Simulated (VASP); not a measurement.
The system is SiS2.

```
Si S
1.0
     1.64106    0.94747    5.93190
    -1.64106    0.94747    5.93190
     0.00000   -1.89493    5.93190
Si S
1 2
Direct
  0.00000 0.00000 0.00000
  0.25963 0.25963 0.25963
  0.74037 0.74037 0.74037
```

The cell was built by a generator and needn't be a form met in nature.

Base run:

```yaml
Program: VASP 6.6.1
Functional: PBEsol
Potentials_or_basis: VASP PAW PBE potentials, release 64 (Si, S)
Cutoff: 520 eV
k_mesh: 6 × 6 × 6
Occupations: gaussian, width 0.01 eV
Spin: no spin polarisation
```

Its results: band gap on the k mesh 1.12 eV, indirect (least direct gap 1.69 eV); pressure -0.3 GPa; largest force 0.019 eV/Å.

Problem. The run is repeated on the same cell with these changes: functional from PBEsol to HSE06; k mesh from 6 × 6 × 6 to 4 × 4 × 4. What comes out?

Solution. Band gap on the k mesh 2.22 eV, indirect (least direct gap 2.67 eV); pressure -0.6 GPa; largest force 0.447 eV/Å.

Several settings changed at once, so the effect can't be laid on one alone.

Caveats: some runs use coarse meshes; the PAW data sets were made with another functional, which shifts forces and pressure a little.

A k mesh can miss the band edges.

Not every run made on this cell is shown here.

Wall time of the runs with 3 atoms in the input: PBEsol single point, 47 s; HSE06 single point, 23 min. They ran on one MPI rank of Intel Xeon Platinum 8488C (Sapphire Rapids). Launch command: `mpirun -np 1 vasp_std > vasp.out`. This isn't a like-for-like benchmark. The hosts were shared with other jobs, which can slow a run.
